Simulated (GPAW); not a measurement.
Crystal: As.

```xyz
2
Lattice="4.5664 0.0000 0.0000 -2.2832 3.9546 0.0000 0.0000 0.0000 2.8337" Properties=species:S:1:pos:R:3 pbc="T T T"
As    0.0000    2.6364    0.0000
As    2.2832    1.3182    0.0000
```

The cell was built by a generator and needn't be a form met in nature.

| Property | Result |
| --- | --- |
| Program | GPAW 26.7.0 |
| Task | relaxation of cell and atoms |
| Functional | revPBE |
| Dispersion | D3(BJ) |
| Potentials or basis | the program's PAW data sets (release 1.2.1) made for this functional |
| Cutoff | 600 eV |
| Basis | pw |
| k mesh | 6 × 6 × 8 |
| Occupations | fermi-dirac, width 0.05 eV |
| Spin | no spin polarisation |

At the start: pressure -3.7 GPa; volume 25.59 Å³/atom.

Problem. How do energy, volume and symmetry change on relaxing?

Solution. Over 6 steps the energy falls by 27.2 meV/atom and the volume is 23.84 Å³/atom (-6.8 %); space group P6/mmm (No. 191, to 0.05 Å).

Step by step:
```tsv
step	energy change (eV)	largest force (eV/Å)	pressure (GPa)	volume (Å³)
1	0.0000	0.0000	-3.68	51.17
2	-0.0180	0.0000	-3.16	50.53
3	-0.0482	0.0000	0.89	46.82
4	-0.0541	0.0000	-0.06	47.68
5	-0.0543	0.0000	-0.08	47.70
6	-0.0543	0.0000	-0.04	47.68
```

Final structure:
```yaml
crystal:
  lattice:
    - [4.49549, 0.00000, 0.00000]
    - [-2.24774, 3.89321, 0.00000]
    - [0.00000, 0.00000, 2.72424]
  atoms:
    - { symbol: As, position: [0.33333, 0.66667, 0.00000] }
    - { symbol: As, position: [0.66666, 0.33334, 0.00000] }
```

Caveat: the real-space grid changes only in steps as the cell moves; pairwise dispersion overbinds metals, which lowers pressure and volume.

Timing: the revPBE+D3(BJ) cell relaxation behind this (2 atoms in its input) took 1.7 min on one thread of Arm Neoverse V2. The host was shared with other jobs, which can slow a run.
